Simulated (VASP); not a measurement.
Write the native input for VASP 6.6.1 that does the following.

```yaml
Task: electrostatic potential
Functional: LDA
Potentials_or_basis: VASP PAW LDA potentials, release 64 (Ga_d, P)
Cutoff: 520 eV
k_mesh: 6 × 5 × 6
Occupations: gaussian, width 0.02 eV
Spin: no spin polarisation
Further_INCAR_settings: ALGO = Fast; EDIFF = 1e-07
```

The structure of GaP lies in POSCAR:

```
GaP                                     
1.0
    3.8624266839      0.0000000000      0.0000000000
    0.0000000000      5.4622962000      0.0000000000
    0.0000000000      0.0000000000      3.7905370782
  Ga              P             
     2     2
Direct
     0.0000000000000000    0.9988433766128467    1.0000000000000000
     0.5000000000000000    0.4988433766128468    0.5000000000000000
     0.0000000000000000    0.2511566233871532    0.5000000000000000
     0.5000000000000000    0.7511566233871533    0.0000000000000000
```

The cell was built by a generator and isn't the measured one.

The input as run:

INCAR

```
ALGO = Fast
EDIFF = 1E-7
ENCUT = 520
GGA = CA
ISIF = 2
ISMEAR = 0
LASPH = T
LCHARG = T
LREAL = F
LVHAR = T
LWAVE = F
NELM = 60
PREC = Accurate
SIGMA = 0.02
```

KPOINTS

```
k-points
0
Gamma
  6 5 6
```

Potentials or basis: VASP PAW LDA potentials, release 64 (Ga_d, P).

The run is started by

```console
$ cat potpaw_LDA.64/Ga_d/POTCAR potpaw_LDA.64/P/POTCAR > POTCAR
$ mpirun -np 1 vasp_std > vasp.out
```

It gave:

```yaml
Pressure: -1.6 GPa
Largest_force: 0.011 eV/Å
Band_gap_on_the_k_mesh: 1.34 eV
```

Caveat: an odd mesh through Γ misses points on the zone boundary, where band edges often lie.

Wall time 110 s on 1 thread of Intel(R) Xeon(R) Platinum 8259CL CPU @ 2.50GHz (Skylake/Cascade Lake) (shared host), peak memory 0.2 GiB.
